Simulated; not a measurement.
Cu Kα1 powder pattern (kinematic, no thermal factors).
2θ (°) (relative intensity): 15.93 (11), 23.36 (25), 27.77 (11), 32.18 (24), 34.33 (27), 36.59 (100), 38.05 (3), 43.01 (1), 44.71 (6), 46.55 (9), 47.76 (15), 49.12 (2), 55.27 (3), 56.15 (1), 57.37 (17), 61.30 (3), 62.79 (3), 62.97 (18), 67.32 (2), 68.59 (19), 69.99 (13), 70.16 (3), 72.34 (3), 76.88 (2), 77.79 (3), 78.83 (1), 79.16 (1), 81.39 (3), 83.75 (2), 88.88 (2)

The pattern is computed from a structure relaxed with DFT PBE, scalar-relativistic, plane waves, PAW. Collinear spin, ending at 2.9 μB a primitive cell. Its elements are In, Sc.

Q: Give the structure.

A: Sc3In.
Space group P6_3/mmc (No. 194). a = 6.419 Å, b = 6.419 Å, c = 5.221 Å, α = 90.00°, β = 90.00°, γ = 120.00°
```csv
atom,site,symmetry,x,y,z
Sc,6h,mm2,0.3368,0.1684,0.7500
In,2d,-6m2,0.6667,0.3333,0.2500
```

A pattern alone doesn't exclude other cells with like lines; this is the one computed.

The cell was reached from a generator's guess, though it ends in a space group that the Crystallography Open Database lists for this formula.

Of two of the runs behind this (inputs of 8 atoms), the shorter took 3.3 min of wall time and the longer 3.6 min, on one thread of AMD EPYC 7R13 (Zen 3). For example: PBE cell relaxation, 3.3 min. The hosts were shared, and the program was a development build.
